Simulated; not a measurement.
Theory: DFT PBE, scalar-relativistic, plane waves, PAW. Settings: cutoff 420 eV, Γ-centred meshes spaced at most about 0.3 Å⁻¹, and about 0.25 Å⁻¹ or finer for metals (2π included), Gaussian smearing. No spin polarisation in the final relaxations.

Temperature and zero-point effects are left out. Both are relaxed sheets, periodic along a and b.

Two relaxed structures of Bi:

A.

```cif
data_structure
_symmetry_space_group_name_H-M 'P 1'
_symmetry_Int_Tables_number 1
_cell_length_a 3.3014
_cell_length_b 3.3014
_cell_length_c 23.8000
_cell_angle_alpha 90.000
_cell_angle_beta 90.000
_cell_angle_gamma 120.000
_cell_volume 224.65
loop_
_atom_site_label
_atom_site_type_symbol
_atom_site_fract_x
_atom_site_fract_y
_atom_site_fract_z
_atom_site_occupancy
Bi1 Bi 0.00000 0.00000 0.29412 1
```

B.

```cif
data_structure
_symmetry_space_group_name_H-M 'P 1'
_symmetry_Int_Tables_number 1
_cell_length_a 3.1293
_cell_length_b 3.1293
_cell_length_c 23.8000
_cell_angle_alpha 90.000
_cell_angle_beta 90.000
_cell_angle_gamma 90.000
_cell_volume 233.07
loop_
_atom_site_label
_atom_site_type_symbol
_atom_site_fract_x
_atom_site_fract_y
_atom_site_fract_z
_atom_site_occupancy
Bi1 Bi 0.50000 0.50000 0.29412 1
```

Problem. Which is lower in energy, and by how much?

Solution. B is lower, by 23 meV/atom. A has layer group p6/mmm (No. 80), 9.4 Å²/atom and no gap on its mesh; B has layer group p4/mmm (No. 61), 9.8 Å²/atom and no gap. Counting all near atoms (those within 1.25 times the shortest distance at each site), A has Bi 6 and B has Bi 4. In A, Bi at height 0.00 Å has 6 Bi at 3.30 Å. In B, Bi at height 0.00 Å has 4 Bi at 3.13 Å. Both come from invented guesses.

These runs have no spin–orbit coupling, which can matter for Bi. Cells relaxed within their symmetry can be saddle points.

Cost: of two of the runs behind this (PBE cell relaxation), the shorter took 37 s of wall time and the longer 43 s, on one thread of Arm Neoverse V2. Launch command: `dft run input.yaml --threads 1 --pin off --max-ram 2048MiB --backend cpu --events-out ev --progress --plain --runs-dir out`. The hosts were shared, so the times are rough. The program was a development build.
